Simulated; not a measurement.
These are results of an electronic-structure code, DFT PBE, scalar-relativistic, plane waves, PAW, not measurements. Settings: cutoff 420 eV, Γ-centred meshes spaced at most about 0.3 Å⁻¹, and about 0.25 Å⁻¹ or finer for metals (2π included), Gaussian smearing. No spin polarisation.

Temperature and zero-point effects are left out.

Compare these two cells of Cd3TeSe2, each relaxed at this level.

A.

```
CELL_PARAMETERS angstrom
4.48214 0.00000 0.00000
-2.24107 3.88164 0.00000
0.00000 0.00000 21.96388
ATOMIC_POSITIONS crystal
Cd 0.00000 0.00000 0.99978
Cd 0.00000 0.00000 0.31979
Cd 0.00000 0.00000 0.68034
Cd 0.66667 0.33333 0.15965
Cd 0.66667 0.33333 0.50047
Cd 0.66667 0.33333 0.83991
Te 0.00000 0.00000 0.45040
Te 0.66667 0.33333 0.63030
Se 0.00000 0.00000 0.12232
Se 0.00000 0.00000 0.80240
Se 0.66667 0.33333 0.28223
Se 0.66667 0.33333 0.96241
```

B.

```
CELL_PARAMETERS angstrom
4.48156 0.00000 0.00000
-2.24078 3.88114 0.00000
0.00000 0.00000 10.98006
ATOMIC_POSITIONS crystal
Cd 0.00000 0.00000 0.00035
Cd 0.33333 0.66667 0.67972
Cd 0.66667 0.33333 0.31931
Te 0.33333 0.66667 0.41934
Se 0.00000 0.00000 0.75560
Se 0.66667 0.33333 0.07568
```

**Question.** Which would you expect to be lower, and how large is the difference?

**Answer.** They are level within the accuracy (under 1 meV/atom apart). A has Te and Se ordered on wurtzite sites, space group P3m1 (No. 156), 31.8 Å³/atom and no gap on its mesh; B has Te and Se ordered on zinc blende sites, space group P3m1 (No. 156), 31.8 Å³/atom and a gap of 0.09 eV. Counting Se or Te atoms around Cd (for each partner element, those within 1.25 times its shortest distance or 1.15 times the sum of covalent radii, where it is the nearest in units of that sum or under 1.3), A and B both have Cd 4. Both come from invented guesses. The lowest form computed isn't among them: it has Te and Se ordered on zinc blende sites, space group I-4m2 (No. 119), 31.8 Å³/atom and lies 4 meV/atom below the best shown.

The k mesh leaves some 4 meV/atom of noise in the energy of each metallic cell. Spin–orbit coupling, which can matter for Te, is left out. Kohn–Sham gaps at this level usually fall short of measured ones. The missing spin–orbit coupling can work the other way here. The zero gap of P3m1 at 31.8 Å³/atom may come from the functional, which often closes small gaps. Cells relaxed within their symmetry can be saddle points. Some candidate types were left out of the draw beforehand, so a known form may be missing.
